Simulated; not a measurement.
**Settings compared: MnO**

The input file (plane waves):

```yaml
crystal:
  lattice:
    - [4.37288533, 2.18644266, 2.18644266]
    - [2.18644266, 4.37288533, 2.18644266]
    - [2.18644266, 2.18644266, 4.37288533]
  atoms:
    - { symbol: Mn, position: [0.0, 0.0, 0.0], spin: 4.1 }
    - { symbol: Mn, position: [0.5, 0.5, 0.5], spin: -4.1 }
    - { symbol: O, position: [0.25, 0.25, 0.25] }
    - { symbol: O, position: [0.75, 0.75, 0.75] }
kpoints:
  mp_grid: { grid: [7, 7, 7], shift: [0, 0, 0] }
magnetization:
  spin_polarized: true
scf:
  occupations: { method: fermi_dirac }
hamiltonian:
  pseudopotentials: { kind: paw }
  xc: r2scan
basis:
  ecutwfc: 500
output:
  forces: true
  stress: true
  eigenvalues: true
relax:
  max_steps: 40
  cell: {}
```

Launch command:

```bash
dft run input.yaml --threads 1 --pin off --max-ram 2560MiB --backend cpu --events-out ev --progress --plain --runs-dir out
```

Origin of the cell: a known structure type with other elements, at an estimated volume, so it need not be a known compound.

The smearing width isn't typed, so it takes its default of 0.1 eV.

Output of this run (shortened):

```
SCF iter   1: F=—  HF=-8946.986255 eV  Δρ=1.12e-1  dr2=9.16e0  dr2_τ=2.58e-2  dr2_m=2.12e0  M=0.000 μB ∫|m|=8.935 μB  defer=9
SCF iter   2: F=—  HF=-8946.522596 eV  Δρ=5.03e-2  dr2=6.75e-1  dr2_τ=5.97e-2  dr2_m=7.95e-1  M=0.000 μB ∫|m|=9.140 μB  defer=69  κ⁻¹=1.0e0(r=1)
SCF iter   3: F=—  HF=-8946.964991 eV  Δρ=3.31e-2  dr2=1.82e-1  dr2_τ=1.44e-2  dr2_m=3.60e-1  M=0.000 μB ∫|m|=9.150 μB  defer=98  κ⁻¹=4.3e-2(r=2)
SCF iter   4: F=—  HF=-8947.393531 eV  Δρ=1.36e-2  dr2=1.58e-2  dr2_τ=2.54e-3  dr2_m=6.02e-2  M=0.000 μB ∫|m|=9.223 μB  defer=98
SCF iter   5: F=—  HF=-8947.409644 eV  Δρ=9.87e-3  dr2=7.93e-3  dr2_τ=1.23e-3  dr2_m=3.27e-2  M=0.000 μB ∫|m|=9.229 μB  defer=98  κ⁻¹=1.0e0(r=1)
[… 2 lines left out …]
SCF iter   8: F=—  HF=-8947.430502 eV  Δρ=2.29e-4  dr2=2.65e-6  dr2_τ=1.05e-6  dr2_m=1.80e-5  M=0.000 μB ∫|m|=9.238 μB  defer=98  κ⁻¹=6.2e-5(r=4)
SCF iter   9: F=—  HF=-8947.430540 eV  Δρ=6.88e-5  dr2=8.39e-8  dr2_τ=8.68e-8  dr2_m=1.76e-6  M=0.000 μB ∫|m|=9.238 μB  defer=98  κ⁻¹=2.1e-5(r=5)
SCF iter  10: F=—  HF=-8947.430543 eV  Δρ=1.90e-5  dr2=1.28e-7  dr2_τ=9.22e-9  dr2_m=6.33e-8  M=0.000 μB ∫|m|=9.238 μB  defer=98  κ⁻¹=4.3e-7(r=6)
SCF iter  11: F=—  HF=-8947.430543 eV  Δρ=4.08e-6  dr2=3.99e-9  dr2_τ=4.94e-10  dr2_m=4.21e-9  M=0.000 μB ∫|m|=9.238 μB  defer=98  κ⁻¹=7.5e-8(r=7)
SCF iter  12: F=-8947.430543 eV  HF=-8947.430543 eV  Δρ=1.74e-6  dr2=1.51e-9  dr2_τ=8.00e-11  dr2_m=8.04e-10  M=0.000 μB ∫|m|=9.238 μB
relax step   1: F+E_penalty+E_count = -8947.430543 eV  Δ(F+E_penalty+E_count) = +0.000e0 eV  max|allowed force component| = 0.0 eV/Å  Δτ_max = 0.0000 Å  P = +5.137 GPa  Ω = 41.809 Å³  (12 SCF […]
relax step   2: F+E_penalty+E_count = -8947.458553 eV  Δ(F+E_penalty+E_count) = -2.801e-2 eV  max|allowed force component| = 0.0 eV/Å  Δτ_max = 0.0000 Å  P = +1.193 GPa  Ω = 42.642 Å³  energy […]
relax step   3: F+E_penalty+E_count = -8947.459574 eV  Δ(F+E_penalty+E_count) = -1.021e-3 eV  max|allowed force component| = 0.0 eV/Å  Δτ_max = 0.0000 Å  P = +0.190 GPa  Ω = 42.909 Å³  energy […]
relax step   4: F+E_penalty+E_count = -8947.459561 eV  Δ(F+E_penalty+E_count) = +1.362e-5 eV  max|allowed force component| = 0.0 eV/Å  Δτ_max = 0.0000 Å  P = +0.001 GPa  Ω = 42.961 Å³  energy […]
relax step   5: F+E_penalty+E_count = -8947.460911 eV  Δ(F+E_penalty+E_count) = -1.350e-3 eV  max|allowed force component| = 0.0 eV/Å  Δτ_max = 0.0000 Å  P = +0.005 GPa  Ω = 42.961 Å³  stress off target by 7.75e-3 GPa […]
SCF 5 converged in 10 iterations: F = -8947.460911 eV  dr2 = 1.69e-13
basis re-selected at this cell: Δ(F+E_penalty+E_count) = -1.350e-3 eV, ΔP = +0.004 GPa vs the last step (what re-selecting the basis moved, of the pressure what is left beyond the Pulay corre […]
SCF converged after 10 iterations
Stability not checked: this state was not tested for a lower state beside it, because the mixer in use, unlike msr1, does not test its closes by its own steps (another_mixer; see scf.mixing.algorithm and scf.lower_state_search)
Magnetization: 0.0000 μB (21.0000 up, 21.0000 down)
Absolute magnetization: 9.2693 μB (∫|ρ↑−ρ↓|, with the PAW one-centre terms)
Spin contamination: 4.8391 ħ² per cell (⟨S²⟩ above its minimum at these occupations)
Per-site moments (μB) at R_I (Å): [(4.173291, 0.910288), (-4.173291, 0.910288), (1.142e-16, 0.910288), (-9.294e-17, 0.910288)]
Free energy (F): -8947.460911 eV
Harris-Foulkes:  -8947.460911 eV  (|F-HF|=5.46e-12)
Internal energy: -8947.460892 eV  (E = F + TS)
E sigma→0 (E₀):  -8947.460901 eV
Entropy (-TS):   -0.000019 eV (-0.005 meV/atom)
Fermi energy:    13.697351 eV
--- Per-component energies (eV) ---
  E_band       = -525.292623
  E_kinetic    = 952.239509
  E_local      = -4423.099992  (includes V_loc(G=0)·N_el)
  E_nonlocal   = 610.731816
  E_hartree    = 1779.700874
  E_xc         = -361.196621
  E_vxc        = -526.221562  (∫ρ·V_xc dr)
  E_paw        = -2960.064750  (= ΣΔE_a)
  E_vpaw       = -733.293278  (= ΣTr[D̂ρ^β])
  E_aug_tail   = 0.002019  (compensation charges beyond the density's cutoff)
  E_vtau       = 34.947117  (kinetic-family band-sum trace: ∫τ·v_τ [+ j·A + Jᵃ·Aᵃ] dr)
  E_ewald      = -4545.143778
  E_core_change = -0.629968  (= ΣΔE_core)
  E_smearing   = -0.000019  (= −TS)
  Σ components = -8947.460911   (vs F -8947.460911, Δ=0.00e0)
--- Forces (eV/Å), atoms counted from 1 ---
  atom   1  Mn    -0.000000    -0.000000     0.000000
  atom   2  Mn     0.000000     0.000000     0.000000
  atom   3  O     -0.000000    -0.000000    -0.000000
  atom   4  O      0.000000     0.000000     0.000000
  max |Σ_I F_I| component: 0.0 eV/Å
--- Stress (GPa, compression-positive) ---
        0.004998       0.001376       0.001376
        0.001376       0.004998       0.001376
        0.001376       0.001376       0.004998
  P = ⅓ Tr σ = 0.0050 GPa (0.050 kbar)
--- Relaxed structure (4 steps of the walk, 4 accepted, 1 SCFs on fresh bases) ---
  F+E_penalty+E_count = -8947.460911 eV   max|allowed force component| = 0.0 eV/Å   (the final SCF, on the basis selected at the relaxed cell)
  cell:  # Å, volume = 42.9610 Å³
    - [4.369928, 2.141798, 2.141798]
    - [2.141798, 4.369928, 2.141798]
    - [2.141798, 2.141798, 4.369928]
  atoms:
    - { symbol: Mn, position: [0.0, 0.0, 0.0] }
    - { symbol: Mn, position: [0.5, 0.5, 0.5] }
    - { symbol: O, position: [0.250000, 0.250000, 0.250000] }
    - { symbol: O, position: [0.750000, 0.750000, 0.750000] }
```

The same input was run again with these changes:

1. `basis.xc_grid` default → 1; `scf.lower_state_search` default → "off"
2. `crystal.symmetry` default → { detect: false }
3. `magnetization` { spin_polarized: true } → default (starts: off); `scf.mixing.preconditioner` default → resta; typed moments: none
4. `hamiltonian.hubbard` default → { sites: [{ species: Mn, l: d, u_eff: 20.0 }] }; `scf.max_iter` default → 50

| run | end | SCF iterations | volume (Å³/atom) | max force component (eV/Å) | gap on mesh (eV) | moment (μB) | ΔE(σ→0) (meV/atom) |
| --- | --- | --- | --- | --- | --- | --- | --- |
| base | converged | 45 | 10.74 | 0.000 | 1.73 | 0.00 | 0 |
| 1 | converged | 34 | 10.74 | 0.000 | 1.73 | 0.00 | 0.06 |
| 2 | converged | 47 | 10.74 | 0.004 | 1.73 | 0.00 | 0.00 |
| 3 | converged | 103 | 8.41 | 0.000 | none | – | 1283.96 |
| 4 | converged | 68 | 12.24 | 0.000 | 2.47 | 0.00 | – |

Energies are compared only where functional, datasets, charge and starting cell are the same.

Run 3 relaxed to another structure than the base run, so its differences aren't those of the setting alone.

Not properties of the system: run 3 (too coarse or loose: spin switched off), run 4 (an enormous U).

Caveats of the base run: one start, so the magnetic state may not be the lowest; the relaxation held the start's symmetry, so the end may be a saddle point.

Run 2: the displaced walk ended near the symmetry of the start; the program displaced the start to leave a saddle point.
Run 3: no spin polarisation, so a magnetic state may lie lower; the k mesh is coarse if the cell is a metal.
Run 4: the end state was compared with a single point and may differ; the program can leave such a cell on a higher state.

The base run took 48 s on 1 thread of Arm Neoverse V2 (shared host), peak memory 0.52 GiB, from the program's own first density.
